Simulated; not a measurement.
The elements of this relaxed trial crystal are hidden behind letters.

```
lattice vectors (Å)
   1.3895    0.8022    6.4429
  -1.3895    0.8022    6.4429
   0.0000   -1.6044    6.4429
fractional positions
X 0.0000 0.0000 0.0000
Z 0.5000 0.5000 0.5000
Q 0.7184 0.7184 0.7184
Q 0.2816 0.2816 0.2816
```

Theory: DFT PBE, scalar-relativistic, plane waves, PAW. Plane waves to 420 eV, a 12×12×12 mesh through Γ for the 4-atom cell and 0.10 eV Gaussian smearing; collinear spin.

- Space group: R-3m (No. 166)
- Conventional cell: a = 2.779 Å, c = 19.329 Å
- Volume per atom: 10.77 Å³
- Density: 7.61 g/cm³
- Energy over the elements: −0.49 eV/atom
- Gap on the 12×12×12 mesh of the 4-atom cell: 0 eV (a metal)
- Net moment per atom: 0.08 μB

Energies are uncorrected and count from the elements' standard states at the same level.

Task: X is a d-block element of period 4, Z is a d-block element of period 5 and Q is a p-block element of period 2. Which elements are they?

Result: X = Co, Z = Pd, Q = O, so the formula is CoPdO2, here in the layered alpha-NaFeO2 type. Density times volume gives a mean mass of 7.61 × 10.77/1.6605 = 49.4 u per atom, and this set has 49.3 u. Co has 6 O at 1.89 Å; Pd is surrounded by 6 O at 2.74 Å and 6 Pd at 2.78 Å; O is surrounded by 3 Co at 1.89 Å, 3 O at 2.56 Å and 3 Pd at 2.74 Å. Other sets within the hints have nearly the same mass, so mass alone doesn't settle it; this one was computed.

No Hubbard U is applied to the 3d shell of Co. Another magnetic order may lie lower. A structure relaxed within its symmetry needn't be a true minimum.

Time and hardware: 3 of the runs behind this (inputs of 4 atoms; 1 unconverged or failed) lasted 25 s to 5.1 min of wall time each, on one thread of Arm Neoverse V1. Launch command: `dft run input.yaml --threads 1 --pin off --max-ram 2560MiB --backend cpu --events-out ev --progress --plain --runs-dir out`. The hosts were shared, so the times are rough. The program was a development build.
